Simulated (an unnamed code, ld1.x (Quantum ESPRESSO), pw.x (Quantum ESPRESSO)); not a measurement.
gold: does the ultrasoft potential hold in the solid?

```json
{"Element": "Au", "Generator": "ld1.x (Quantum ESPRESSO) 7.5", "Type": "ultrasoft", "Functional": "LDA (PW92)", "Relativity": "scalar-relativistic", "Frozen core": "[Xe] 4f14", "Valence charge": "11", "Reference configuration": "5d10 6s1 6p0", "Partial waves": "6s (bound): rcut 1.95, rcutus 2.30 bohr; 6s channel at -0.1 Ry: rcut 1.95, rcutus 2.30 bohr; 6p (bound, empty): rcut 2.25, rcutus 2.55 bohr; 6p channel at 3.6 Ry: rcut 2.25, rcutus 2.55 bohr; 5d (bound): rcut 1.38, rcutus 1.46 bohr; 5d channel at 2.25 Ry: rcut 1.38, rcutus 1.46 bohr", "Local potential": "all-electron potential smoothed inside 2.40 bohr (lloc = -1)", "Core correction": "Bessel-smoothed model core inside 1.30 bohr", "Augmentation charge": "PSQ, inside the norm-conserving radii"}
```

Atomic tests: cutoffs needed: 50 Ry and 90 Ry (the cutoffs (Ry, on a coarse ladder) from which the occupation-weighted sum of valence levels, in a spherical-Bessel basis at the reference potential, stays within 10 and 1 mRy of its value at 400 Ry); ghost test: no extra level below or beside the all-electron valence levels (s, p, d, f tested) (spherical-Bessel basis up to 400 Ry, 20 bohr box); largest excitation error: -748 meV (all-electron minus pseudo) for 5d7 6s0 6p0, out of 7 test configurations.

Crystal test: bcc Au in pw.x 7.5, no spin, 14³ k-points, Fermi–Dirac smearing 0.01 Ry, cutoffs 110/880 Ry. The reference is all-electron LAPW (unnamed code) with the same functional, mesh and smearing; V0 and B0 come from Birch–Murnaghan fits to the pressures at five volumes. Errors are pseudo minus all-electron; Δ is the rms difference of the E(V) curves that follow from these fits, minima aligned, over ±6 % about the mean V0. Mesh and smearing are coarse, so the numbers serve the comparison and aren't converged zero-temperature values; the lattice is a test structure that the element need not adopt.

All-electron: a0 = 3.214 Å (V0 = 16.60 Å³/atom), B0 = 191.7 GPa.

Task: How far does the potential miss the all-electron equation of state?

Result: mean pressure error (GPa): +1.43; a0 (Å): 3.221; a0 error (%): +0.23; B0 error (%): +1.1; Δ (meV/atom): 5.1.

```json
{"V (Å³/atom)": "15.767", "P all-electron (GPa)": "11.43", "P pseudo (GPa)": "13.43"}
{"V (Å³/atom)": "16.182", "P all-electron (GPa)": "5.24", "P pseudo (GPa)": "6.91"}
{"V (Å³/atom)": "16.597", "P all-electron (GPa)": "0.01", "P pseudo (GPa)": "1.40"}
{"V (Å³/atom)": "17.012", "P all-electron (GPa)": "-4.39", "P pseudo (GPa)": "-3.25"}
{"V (Å³/atom)": "17.427", "P all-electron (GPa)": "-8.11", "P pseudo (GPa)": "-7.15"}
```

Task: At the middle volume, how do free energy and pressure move when the wave cutoff is lowered (ecutrho held at 880 Ry)?

Result:

| cutoff (Ry) | shift of F (meV/atom) | shift of P (GPa) |
| --- | --- | --- |
| 50 | +78.1 | -3.88 |
| 66 | +44.2 | -0.84 |
| 88 | +2.4 | -0.18 |

The run at the middle volume (104 k-points, 7 iterations) took about 39 s on one core of a shared host (Neoverse-V1, 32 threads, 247 GiB, load 24).
